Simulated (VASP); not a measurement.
W4C3: work function with PBE

W4C3, a slab with vacuum:

```
CELL_PARAMETERS angstrom
1.46139 2.53120 0.00000
-2.92278 0.00000 0.00000
0.00000 0.00000 30.64909
ATOMIC_POSITIONS crystal
W 0.00000 0.00000 0.36041
W 0.00000 0.00000 0.45187
W 0.00000 0.00000 0.54502
W 0.00000 0.00000 0.63645
C 0.66667 0.33333 0.40477
C 0.66667 0.33333 0.49846
C 0.66667 0.33333 0.59213
```

The cell was built by a generator and needn't be a form met in nature.

```
Program                : VASP 6.6.1
Task                   : work function
Functional             : PBE
Potentials or basis    : VASP PAW PBE potentials, release 64 (W_sv, C)
Cutoff                 : 520 eV
k mesh                 : 4 × 4 × 1
Occupations            : methfessel-paxton, width 0.1 eV
Spin                   : no spin polarisation
Dipole correction      : yes
Further INCAR settings : ALGO = Fast; EDIFF = 1e-07
```

```json
{
  "Largest force": "0.160 eV/Å",
  "Band gap on the k mesh": "none (metal or under the smearing width)",
  "Work function of the upper face": "4.45 eV",
  "Work function of the lower face": "4.45 eV"
}
```

Forces on the atoms (eV/Å):
```
W    0.000  0.000  0.105
W    0.000  0.000 -0.160
W    0.000  0.000  0.151
W    0.000  0.000 -0.080
C    0.000  0.000 -0.014
C    0.000  0.000 -0.006
C    0.000  0.000  0.002
```

Levels at points of the mesh, in eV from the Fermi level:
```
           k point  band 30  band 31  band 32  band 33  band 34  band 35  band 36  band 37  band 38  band 39
(0.00, 0.00, 0.00)    -1.47    -1.36    -1.10    -1.10    -0.66    -0.66    -0.08     0.05     0.05     1.16
(0.50, 0.00, 0.00)    -2.38    -1.92    -1.15    -0.06     0.02     1.55     1.63     1.77     2.54     3.26
```

Run time: 45 s on 2 MPI ranks on Intel(R) Xeon(R) 6975P-C (Granite Rapids) (shared host), peak memory 0.34 GiB a rank.

Caveat: the k mesh is coarse (spacing up to 0.62 Å⁻¹), so the values aren't converged. Spin-orbit coupling is left out, which matters for the levels of W.
